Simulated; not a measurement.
**Relaxing HfGe3**

These are results of DFT PBE, scalar-relativistic, plane waves, PAW, not measurements. Cutoff 420 eV, Γ-centred k mesh, Gaussian smearing, no spin polarisation in the final step.

HfGe3 was placed on the Na3As structure type (P6_3/mmc, No. 194), with Hf in place of As, Ge in place of Na, at a guessed volume.

```
CELL_PARAMETERS angstrom
4.81083 0.00000 0.00000
-2.40541 4.16630 0.00000
0.00000 0.00000 8.40463
ATOMIC_POSITIONS crystal
Hf 0.33333 0.66667 0.25000
Hf 0.66667 0.33333 0.75000
Ge 0.00000 0.00000 0.25000
Ge 0.00000 0.00000 0.75000
Ge 0.33333 0.66667 0.58330
Ge 0.66667 0.33333 0.08330
Ge 0.33333 0.66667 0.91670
Ge 0.66667 0.33333 0.41670
```

Cell and atoms relax at zero pressure; the relaxation can't lower the symmetry of the start.

Formation energies are uncorrected and refer to the elements' standard structures at the same level.

(1) Describe the relaxed structure.

(2) What are its volume, energy, density and gap?

Results:

(1) It keeps P6_3/mmc (No. 194). The result has the Na3As structure. Conventional cell: a = 4.562 Å, c = 9.233 Å. Hf is coordinated by 3 Ge at 2.63 Å, 2 Ge at 2.85 Å and 6 Ge at 3.17 Å; Ge on Wyckoff site b (2 atoms of the primitive cell) is coordinated by 3 Hf at 2.63 Å and 6 Ge at 3.17 Å; Ge on Wyckoff site f (4 atoms of the primitive cell) has 3 Ge at 2.85 Å, 1 Hf at 2.85 Å, 3 Ge at 3.17 Å and 3 Hf at 3.17 Å (next Ge at 3.53 Å).

Space group P6_3/mmc (No. 194). a = 4.562 Å, b = 4.562 Å, c = 9.233 Å, α = 90.00°, β = 90.00°, γ = 120.00°
```
atom site symmetry x y z
  Hf    2c      -6m2  0.3333  0.6667  0.2500
  Ge    2b      -6m2  0.0000  0.0000  0.2500
  Ge    4f       3m.  0.3333  0.6667  0.5591
```

(2) The volume per atom is 20.80 Å³. The density is 7.91 g/cm³ and the energy over the elements is 0.08 eV/atom. The gap on the 12×12×6 mesh is 0 eV (a metal).

The final run used a 12×12×6 mesh on its 8-atom cell and 0.10 eV smearing. The k mesh leaves about 4 meV/atom of noise in metals. Spin–orbit coupling is left out. A structure relaxed within its symmetry needn't be a true minimum.

Cost: 2 runs of about 5.8 core-minutes in all, on Intel Xeon 6975P-C (Granite Rapids) (shared hosts).